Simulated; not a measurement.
Level of theory: DFT PBE, scalar-relativistic, plane waves, PAW. Settings: cutoff 420 eV, Γ-centred meshes spaced at most about 0.3 Å⁻¹, and about 0.25 Å⁻¹ or finer for metals (2π included), Gaussian smearing. Spin is collinear.

All energies are static (0 K, no zero-point motion).

Two relaxed structures of ScInC4N4:

1. (parallel moments up to 0.4 μB)

```
Sc In C N
1.0
     6.32394    0.00000    0.00000
     0.00000    6.32394    0.00000
     0.00000    0.00000    6.32394
Sc In C N
1 1 4 4
Direct
  0.50000 0.50000 0.50000
  0.00000 0.00000 0.00000
  0.19741 0.19741 0.19741
  0.19741 0.80259 0.80259
  0.80259 0.19741 0.80259
  0.80259 0.80259 0.19741
  0.30509 0.30509 0.30509
  0.30509 0.69491 0.69491
  0.69491 0.30509 0.69491
  0.69491 0.69491 0.30509
```

2. (parallel moments up to 0.5 μB)

```
Sc In C N
1.0
     6.38440    0.00000    0.00000
     0.00000    6.38440    0.00000
     0.00000    0.00000    6.38440
Sc In C N
1 1 4 4
Cartesian
  0.0000 0.0000 0.0000
  3.1922 3.1922 3.1922
  1.3076 1.3076 1.3076
  1.3076 5.0768 5.0768
  5.0768 1.3076 5.0768
  5.0768 5.0768 1.3076
  1.9906 1.9906 1.9906
  1.9906 4.3938 4.3938
  4.3938 1.9906 4.3938
  4.3938 4.3938 1.9906
```

**Question.** Which arrangement of the elements on these sites is preferred, and by what margin?

**Answer.** Cell 1 is lower, by 127 meV/atom. The two share one framework of sites and differ in which element sits where. Cell 1 has space group P-43m (No. 215), 25.3 Å³/atom and no gap on its mesh; cell 2 has space group P-43m (No. 215), 26.0 Å³/atom and no gap. The shortest distance is 1.18 Å (C–N) in cell 1 and 1.18 Å (C–N) in cell 2. Even the lower one lies +0.30 eV/atom against the reference forms of the elements (uncorrected), so neither is stable at this level. In cell 1, around Sc lie 4 N at 2.13 Å; In has 4 C at 2.16 Å; C has 1 N at 1.18 Å and 1 In at 2.16 Å; N has 1 C at 1.18 Å and 1 Sc at 2.13 Å. In cell 2, Sc is surrounded by 4 C at 2.26 Å; around In lie 4 N at 2.08 Å; C has 1 N at 1.18 Å and 1 Sc at 2.26 Å; N is surrounded by 1 C at 1.18 Å and 1 In at 2.08 Å. Both come from invented guesses.

Another magnetic order may lie lower. Cells relaxed within their symmetry can be saddle points.
